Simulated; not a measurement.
**AlIn5N6 and its competing phases**

Method: DFT PBE, scalar-relativistic, plane waves, PAW. All cells share a 420 eV cutoff and Γ-centred k meshes spaced at most about 0.3 Å⁻¹ (about 0.25 or finer for metals, 2π included). No spin polarisation.

The zero of energy is the elements' standard structures at the same level (N₂ as a molecule); no fitted shifts are applied.

Temperature and zero-point effects are left out.

The competitors are the elements and 5 reference phases of this chemical system (from databases or known types: Al2InN3, AlIn2N3, AlInN2, AlN, InN), relaxed at the same level; other known phases may be missing.

The candidate was reached from: Al and In ordered on zinc blende sites.

```yaml
crystal:
  lattice:
    - [6.05626, 0.00000, 0.00000]
    - [0.00000, 3.48409, 0.00000]
    - [-0.00391, 0.00000, 8.56555]
  atoms:
    - { symbol: Al, position: [0.33143, 0.00000, 0.33469] }
    - { symbol: In, position: [0.00533, 0.00000, 0.00038] }
    - { symbol: In, position: [0.49470, 0.50000, 0.01189] }
    - { symbol: In, position: [0.17187, 0.50000, 0.65456] }
    - { symbol: In, position: [0.83283, 0.50000, 0.33312] }
    - { symbol: In, position: [0.66053, 0.00000, 0.66772] }
    - { symbol: N, position: [0.47177, 0.50000, 0.26857] }
    - { symbol: N, position: [0.02927, 0.00000, 0.25651] }
    - { symbol: N, position: [0.83149, 0.50000, 0.58459] }
    - { symbol: N, position: [0.66484, 0.00000, 0.92292] }
    - { symbol: N, position: [0.33551, 0.00000, 0.55736] }
    - { symbol: N, position: [0.17043, 0.50000, 0.90769] }
```

Problem. Into what would it decompose?

Solution. Its formation energy is -0.074 eV/atom. The lowest competing mixture at this composition is this:

| phase | space group | source | share of atoms | ΔE_f (eV/atom) |
| --- | --- | --- | --- | --- |
| In | - | element | 0.4167 | -0.0017 |
| N₂ gas | - | element | 0.4167 | 0.000 |
| AlN | P6_3mc (No. 186) | COD | 0.1667 | -1.368 |

The lowest database cell of In (-0.0017) lies slightly below the reference, hence the non-zero entry.

The mixture lies at -0.229 eV/atom, and the candidate lies 155 meV/atom above it. The candidate matches no cell in the subsets of the Crystallography Open Database and the Materials Project at hand. At finite temperature the entropy of the gas favours decomposition further.
